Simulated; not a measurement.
# Mn started on a Na site in rocksalt NaF, 64 atoms, charge −1

The calculation used DFT, PBEsol, PAW, plane waves.

Command:

```sh
dft run in.yaml --threads 8 --pin off --max-ram 118750MiB --runs-dir r --events-out ev --progress --plain --backend cuda --devices 0, --max-vram 170GiB
```

The input less its lattice and atoms (starting moments on atoms near the defect: 1 μB in all):

```yaml
crystal:
  symmetry: { detect: false }
kpoints:
  mp_grid: { grid: [1, 1, 1], shift: [0.25, 0.25, 0.25] }
hamiltonian:
  xc: pbesol
total_charge: -1
magnetization:
  spin_polarized: true
  initial_magnetization: 1
  spin_locking: { lock_magnetization: hard }
scf:
  occupations: { method: fermi_dirac, width: 0.01 }
relax:
  f_tol: 0.03
  max_steps: 80
  escape_saddle: false
  adjacent_minimum: "off"
output:
  forces: true
  eigenvalues: true
  populations: true
  charged_corrections: { epsilon: 5.1 }
```

Start:

```
F Na Mn
1.0
     9.26000    0.00000    0.00000
     0.00000    9.26000    0.00000
     0.00000    0.00000    9.26000
F Na Mn
32 31 1
Direct
  0.24662 0.99783 0.00184
  0.25270 0.00167 0.49939
  0.25366 0.50204 0.00382
  0.24694 0.50044 0.50059
  0.75172 0.00205 0.00112
  0.75031 0.00089 0.50060
  0.75233 0.50099 0.00174
  0.75015 0.50055 0.50155
  0.00010 0.25173 0.99637
  0.00288 0.24868 0.50074
  0.00096 0.75334 0.99353
  0.99895 0.75361 0.49881
  0.50132 0.25018 0.99436
  0.50077 0.24891 0.49788
  0.50140 0.75191 0.99460
  0.50092 0.75182 0.50030
  0.99719 0.00148 0.25123
  0.00317 0.99774 0.75084
  0.99872 0.49656 0.24591
  0.99786 0.49885 0.74977
  0.49764 0.99824 0.25022
  0.49777 0.00199 0.74864
  0.49915 0.50125 0.25084
  0.50148 0.50153 0.74999
  0.25026 0.25151 0.25237
  0.24607 0.24916 0.75167
  0.24888 0.74682 0.24865
  0.25424 0.75162 0.74905
  0.75211 0.25048 0.24979
  0.75268 0.25330 0.74977
  0.74880 0.75205 0.24808
  0.75116 0.74877 0.74533
  0.99732 0.00123 0.00322
  0.00214 0.00026 0.49674
  0.00365 0.50275 0.00204
  0.99790 0.49562 0.49530
  0.50060 0.00409 0.00045
  0.50197 0.99947 0.49500
  0.50155 0.50201 0.00198
  0.24976 0.24789 0.99991
  0.25036 0.25443 0.50381
  0.24969 0.75048 0.99978
  0.24472 0.75237 0.50007
  0.74948 0.24890 0.00019
  0.74970 0.24550 0.49911
  0.74922 0.74852 0.00035
  0.74786 0.74904 0.49863
  0.24996 0.99922 0.24643
  0.25126 0.99764 0.74982
  0.24832 0.50044 0.24986
  0.24551 0.50229 0.75145
  0.75070 0.99796 0.24724
  0.74905 0.00032 0.74671
  0.75087 0.50145 0.24960
  0.75160 0.49996 0.74835
  0.99976 0.25315 0.24981
  0.00214 0.25293 0.75165
  0.99682 0.74641 0.24782
  0.00074 0.75340 0.74686
  0.50282 0.25008 0.25034
  0.49928 0.24802 0.75194
  0.50010 0.75132 0.25292
  0.49990 0.74809 0.74847
  0.49669 0.49690 0.50273
```

Steps:

```tsv
step	energy less the first (eV)	largest force component (eV/Å)
start	0.000	0.226
1	-0.100	0.163
2	-0.160	0.148
3	-0.190	0.084
4	-0.197	0.059
5	-0.204	0.054
6	-0.205	0.013
7	-0.205	0.013
```

A structure on the way, about -0.16 eV from the start:

```xyz
64
Lattice="9.2600 0.0000 0.0000 0.0000 9.2600 0.0000 0.0000 0.0000 9.2600" Properties=species:S:1:pos:R:3 pbc="T T T"
F     2.3154    0.0102    9.2407
F     2.3049    0.0226    4.6350
F     2.3212    4.6342    0.0008
F     2.3302    4.6726    4.6478
F     6.9478    9.2549    9.2501
F     6.9614    9.2221    4.6083
F     6.9480    4.6263    9.2421
F     6.9195    4.5884    4.6146
F     0.0023    2.3237    9.2599
F     0.0096    2.3108    4.6284
F     9.2568    6.9551    9.2421
F     9.2249    6.9542    4.6183
F     4.6374    2.3355    0.0196
F     4.6765    2.1704    4.6351
F     4.6171    6.9459    9.2541
F     4.5827    7.0920    4.6130
F     0.0032    0.0012    2.2992
F     9.2558    0.0157    6.9419
F     0.0093    4.6320    2.3105
F     9.2493    4.6305    6.9419
F     4.6303    0.0157    2.2922
F     4.6270    9.2404    6.9475
F     4.6350    4.6427    2.3808
F     4.6159    4.6254    6.9052
F     2.3100    2.3104    2.3252
F     2.3183    2.3098    6.9584
F     2.3055    6.9747    2.3055
F     2.2909    6.9584    6.9462
F     6.9675    2.3062    2.3105
F     6.9546    2.2942    6.9475
F     6.9405    6.9434    2.2937
F     6.9442    6.9479    6.9438
Na    0.0114    0.0172    0.0008
Na    9.2568    0.0020    4.6294
Na    0.0105    4.6331    9.2500
Na    0.0021    4.6364    4.6192
Na    4.6283    0.0106    9.2555
Na    4.6426    0.0038    4.6311
Na    4.6412    4.6383    0.0128
Na    2.3223    2.3267    0.0055
Na    2.3527    2.3376    4.6401
Na    2.3125    6.9447    9.2464
Na    2.2994    6.9815    4.6279
Na    6.9523    2.3225    0.0002
Na    6.9730    2.2941    4.6267
Na    6.9534    6.9537    9.2536
Na    6.9086    6.9273    4.5953
Na    2.3050    0.0015    2.3242
Na    2.3103    0.0098    6.9495
Na    2.3228    4.6374    2.3546
Na    2.3178    4.6291    6.9415
Na    6.9348    0.0016    2.3120
Na    6.9415    9.2533    6.9492
Na    6.9475    4.6361    2.3164
Na    6.9131    4.6357    6.9199
Na    0.0084    2.3089    2.3127
Na    9.2567    2.3224    6.9257
Na    9.2533    6.9487    2.2912
Na    0.0045    6.9259    6.9227
Na    4.6408    2.3206    2.3239
Na    4.6410    2.3117    6.9176
Na    4.6217    6.9517    2.2954
Na    4.6333    6.9516    6.9086
Mn    4.6302    4.6237    4.6239
```

End:

```xyz
64
Lattice="9.2600 0.0000 0.0000 0.0000 9.2600 0.0000 0.0000 0.0000 9.2600" Properties=species:S:1:pos:R:3 pbc="T T T"
F     2.3113    0.0023    9.2561
F     2.2883    0.0058    4.6262
F     2.3275    4.6318    0.0033
F     2.4061    4.6399    4.6533
F     6.9488    0.0037    9.2545
F     6.9707    0.0001    4.6249
F     6.9318    4.6343    9.2464
F     6.8548    4.6261    4.5961
F     9.2597    2.3196    9.2574
F     0.0019    2.3353    4.6264
F     0.0006    6.9450    9.2542
F     9.2579    6.9306    4.6243
F     4.6292    2.3367    9.2599
F     4.6369    2.1637    4.6378
F     4.6311    6.9286    9.2520
F     4.6220    7.1022    4.6119
F     0.0011    0.0047    2.3064
F     9.2591    0.0014    6.9444
F     0.0090    4.6337    2.3214
F     9.2520    4.6320    6.9291
F     4.6312    0.0074    2.2844
F     4.6299    9.2583    6.9662
F     4.6594    4.6454    2.4144
F     4.6012    4.6198    6.8387
F     2.3060    2.3150    2.3029
F     2.3021    2.3099    6.9540
F     2.3073    6.9530    2.2994
F     2.3062    6.9485    6.9482
F     6.9534    2.3174    2.3021
F     6.9531    2.3131    6.9509
F     6.9580    6.9559    2.2972
F     6.9544    6.9514    6.9472
Na    9.2600    0.0025    9.2560
Na    9.2598    0.0030    4.6247
Na    9.2595    4.6327    9.2543
Na    0.0001    4.6330    4.6261
Na    4.6300    0.0018    9.2546
Na    4.6294    0.0030    4.6268
Na    4.6299    4.6327    9.2554
Na    2.3153    2.3152    9.2593
Na    2.3497    2.3193    4.6283
Na    2.3172    6.9491    9.2554
Na    2.3383    6.9567    4.6219
Na    6.9432    2.3166    9.2554
Na    6.9208    2.3097    4.6283
Na    6.9437    6.9508    9.2518
Na    6.9103    6.9466    4.6219
Na    2.3174    0.0045    2.3138
Na    2.3170    0.0008    6.9380
Na    2.3441    4.6336    2.3389
Na    2.3139    4.6265    6.9397
Na    6.9449    0.0051    2.3123
Na    6.9417    0.0023    6.9369
Na    6.9455    4.6391    2.3101
Na    6.9177    4.6316    6.9112
Na    0.0016    2.3165    2.3143
Na    9.2577    2.3149    6.9396
Na    0.0023    6.9522    2.3118
Na    9.2586    6.9481    6.9372
Na    4.6280    2.3181    2.3448
Na    4.6272    2.3073    6.9163
Na    4.6335    6.9571    2.3335
Na    4.6319    6.9492    6.9070
Mn    4.6309    4.6341    4.6261
```

Self-consistency was reached.

Time: 17 s of wall time on one NVIDIA GB200 with 8 processor threads, on a host shared with other runs; peak host memory 2.2 GiB.

Question: How much energy did the relaxation gain, and which atom moved most?

Answer: 0.21 eV in 7 steps, from a start with small random displacements; atom 14 (F) moved 0.14 Å, the median atom 0.04 Å (drift of the whole cell removed).

The moment started at 1 μB and ended at 1.0 μB; no other spin state is shown. The one k point has no symmetry partners, which can distort the end along one axis.
